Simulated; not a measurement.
SrHfN₂, ordered on the wurtzite lattice (P3m1) with 4 atoms a cell, relaxed with r2SCAN, was run under altered settings. All numbers are computed, without spin polarisation but where a row says otherwise.

```xyz
4
Lattice="3.6826 0.0000 0.0000 -1.8413 3.1893 0.0000 0.0000 0.0000 6.2118" Properties=species:S:1:pos:R:3 pbc="T T T"
Sr    0.0000    2.1262   -0.0756
Hf    1.8413    1.0631    3.1868
N     0.0000    2.1262    2.6668
N     1.8413    1.0631    5.0925
```

The base run's other keys:
```yaml
kpoints:
  mp_grid: { grid: [6, 6, 4] }
hamiltonian:
  xc: pbe
scf:
  occupations: { method: fixed }
  n_extra_bands: 5
```

It takes 9 iterations with 1425 plane waves at 420 eV and 24 k points, and leaves a mean stress of +1.77 GPa. The gap over this mesh is 1.566 eV.

Outcomes, with energy and stress as changes against the base:
```
                                 setting            outcome  ΔF (meV/atom)  Δ mean stress (GPa)  gap on the mesh (eV)  iterations
           scf.occupations: gaussian 0.2          converged            0.0                 0.00                 1.566           9
                     basis.ecutwfc: -100            refused              –                    –                     –           –
scf.occupations: methfessel_paxton 0.001          converged            0.0                 0.00                 1.566           9
        scf.occupations: fermi_dirac 0.5          converged            -29                +0.71                 1.633           9
                       basis.ecutwfc: 80  converged, warned        +228529              -166.09                  none          16
                   scf.mixing.beta: -0.3            refused              –                    –                     –           –
      scf.occupations: fermi_dirac 0.001          converged            0.0                 0.00                 1.566           9
 scf.occupations: methfessel_paxton 0.05          converged            0.0                 0.00                 1.566           9
                    scf.mixing.beta: 5.0            refused              –                    –                     –           –
                           accuracy: low          converged            0.0                 0.00                 1.566           9
                        basis.xc_grid: 1          converged            0.0                 0.00                 1.566           9
                     hamiltonian.xc: lda          converged              –                -6.78                 1.499           9
                    hamiltonian.xc: b3pw            refused              –                    –                     –           –
```
A dash marks a value that wasn't obtained or can't be compared. Stress is positive in compression.

- basis.ecutwfc: -100. The input is refused before any iteration. Error: invalid value for `basis.ecutwfc`: must be finite and > 0; got -100 eV
- scf.occupations: fermi_dirac 0.5. The free energy moves by -29 meV an atom, the mean stress by +0.71 GPa and the gap on the mesh by +0.067 eV (to 1.633). The term −TS is -128 meV an atom. A width of 0.5 eV moves electrons across a gap of 1.57 eV: this is no longer the ground state.
- basis.ecutwfc: 80. 135 plane waves in place of 1425. The free energy moves by +228529 meV an atom, the mean stress by -166.09 GPa and the gap on the mesh by -3.040 eV (no gap is left). The basis is too small: these are errors of the cutoff. Warned: band overlap at count, cutoff below recommended, metallic iterate.
- scf.mixing.beta: -0.3. It is rejected at once. Error: invalid value for `scf.mixing.beta`: must be finite and in (0, 1]; got -0.3
- scf.mixing.beta: 5.0. The program doesn't start. Error: invalid value for `scf.mixing.beta`: must be finite and in (0, 1]; got 5
- hamiltonian.xc: lda. The mean stress moves by -6.78 GPa and the gap on the mesh by -0.067 eV (to 1.499). It's another functional on the same cell, so totals aren't comparable.
- hamiltonian.xc: b3pw. It is rejected at once. Error: YAML parse error: line 14 column 7: hamiltonian.xc: unknown variant `b3pw`, expected one of […]

Within 1 meV an atom, 0.1 GPa and 0.005 eV of the base stay: scf.occupations: gaussian 0.2; scf.occupations: methfessel_paxton 0.001; scf.occupations: fermi_dirac 0.001; scf.occupations: methfessel_paxton 0.05; accuracy: low; basis.xc_grid: 1.

No spin-orbit coupling is included; it can move band edges with weight on the heavy atoms by tenths of an eV.
